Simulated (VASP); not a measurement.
# From an unnamed-code input to VASP: AlAgS₂ (strained I-III-VI2 ordering on wurtzite lattice)

Unnamed-code input

```yaml
crystal:
  lattice:
    - [3.7170361813, 0.0, 0.0]
    - [-1.8585180907, 3.2190477598, 0.0]
    - [0.0, 0.0, 6.9050312588]
  atoms:
    - { symbol: Ag, position: [0.3333333333, 0.6666666667, 0.0198326546] }
    - { symbol: Al, position: [0.6666666667, 0.3333333333, 0.5227903033] }
    - { symbol: S, position: [0.3333333333, 0.6666666667, 0.3789044674] }
    - { symbol: S, position: [0.6666666667, 0.3333333333, 0.8284725748] }
kpoints:
  mp_grid: { grid: [12, 12, 4] }
  band_path:
    path:
      - [0.0, 0.0, 0.0]
      - [0.5, 0.0, 0.0]
      - [0.3333333333, 0.3333333333, 0.0]
      - [0.0, 0.0, 0.5]
      - [0.5, 0.0, 0.5]
      - [0.3333333333, 0.3333333333, 0.5]
    npoints: 1
hamiltonian:
  xc: pbe
scf:
  occupations: { method: fermi_dirac, width: 0.02 }
  n_extra_bands: 5
output:
  forces: true
  stress: true
  eigenvalues: true
```

**Question.** Translate this input to VASP.

**Answer.** 

INCAR

```
NSW = 0
LWAVE = .FALSE.
LREAL = .FALSE.
SIGMA = 0.02
ENCUT = 520
LASPH = .TRUE.
IBRION = -1
EDIFF = 1E-7
PREC = Accurate
ISMEAR = -1
LELF = .TRUE.
NELM = 120
LCHARG = .TRUE.
ISIF = 2
GGA = PE
NBANDS = 21
```

KPOINTS

```
KPOINTS created by Atomic Simulation Environment
0
Gamma
12 12 4
0 0 0
```

KPOINTS_OPT

```
special points
6
Reciprocal
0.0000000000 0.0000000000 0.0000000000 1
0.5000000000 0.0000000000 0.0000000000 1
0.3333333333 0.3333333333 0.0000000000 1
0.0000000000 0.0000000000 0.5000000000 1
0.5000000000 0.0000000000 0.5000000000 1
0.3333333333 0.3333333333 0.5000000000 1
```

POSCAR

```
Ag Al S
 1.0000000000000000
     3.7170361813047919    0.0000000000288674    0.0000000000000000
    -1.8585180906773959    3.2190477597814167    0.0000000000000000
     0.0000000000000000    0.0000000000000000    6.9050312588000002
 Ag  Al  S
   1   1   2
Cartesian
 -0.0000000000166666  2.1460318398638996  0.1369450998509938
  1.8585180906440628  1.0730159199463836  3.6098833861154453
 -0.0000000000166666  2.1460318398638996  2.6163471915602168
  1.8585180906440628  1.0730159199463836  5.7206290260638459
```

VASP ran with the recommended PBE PAW datasets (26 valence electrons in the cell). Other inputs would serve too.

```json
{"": "gap between bands v and c", "unnamed code": "0.29 eV", "VASP": "0.29 eV"}
{"": "least direct gap", "unnamed code": "0.29 eV", "VASP": "0.29 eV"}
{"": "pressure", "unnamed code": "3.2 GPa", "VASP": "3.0 GPa"}
{"": "largest force", "unnamed code": "0.25 eV/Å", "VASP": "0.23 eV/Å"}
```

Each program uses its own PAW datasets. VASP's cell holds 26 valence electrons and the unnamed code's 34. The unnamed code's stress includes a Pulay correction; VASP's doesn't.

Time and hardware: the PBE single point behind this (4 atoms in its input) needed 50 s on one MPI rank of Intel Xeon 6975P-C. Launch command: `mpirun -np 1 vasp_std`. The host was shared, so the time is rough.
